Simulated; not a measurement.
Structures of Na$_{3}$Sc: which is lowest?

Plane-wave DFT with scalar-relativistic PAW potentials, cutoff 420 eV, Γ-centred meshes chosen by cell and gap, Gaussian smearing with energies taken to zero width. Every cell was relaxed (cell and atoms) in a run of its own, within the symmetry of its start. Functional: PBE.

Relaxed structures (starts from databases or built by putting these elements on another compound's sites):
A. Pm-3n, 8 atoms in the computed cell, a = 6.382 Å; sites (symmetry × multiplicity) Na -4m.2 × 6, Sc m-3. × 2; start: built
B. Pm-3m, 4 atoms in the computed cell, a = 5.030 Å; sites (symmetry × multiplicity) Na 4/mm.m × 3, Sc m-3m × 1; start: built

Question: Rank them by energy. Could pressure change the order?

Answer:
| structure | group | E − E(lowest) (meV/atom) | V (Å³/atom) | gap on mesh (eV) |
| --- | --- | --- | --- | --- |
| B | Pm-3m | 0.0 | 31.81 | 0.00 |
| A | Pm-3n | 49 | 32.49 | 0.00 |

B is lowest, 49 meV/atom under A. The lowest is also the densest of these, so pressure wouldn't bring one of the others in at first order. Other structures may lie lower than all of these, and vibrations aren't counted.

Of two timed runs behind this (PBE cell relaxation; inputs of 4 to 8 atoms), the shorter needed 17 s of wall time and the longer 26 s, on one thread of Intel Xeon 6975P-C (Granite Rapids). The hosts were shared, and the program was a development build.
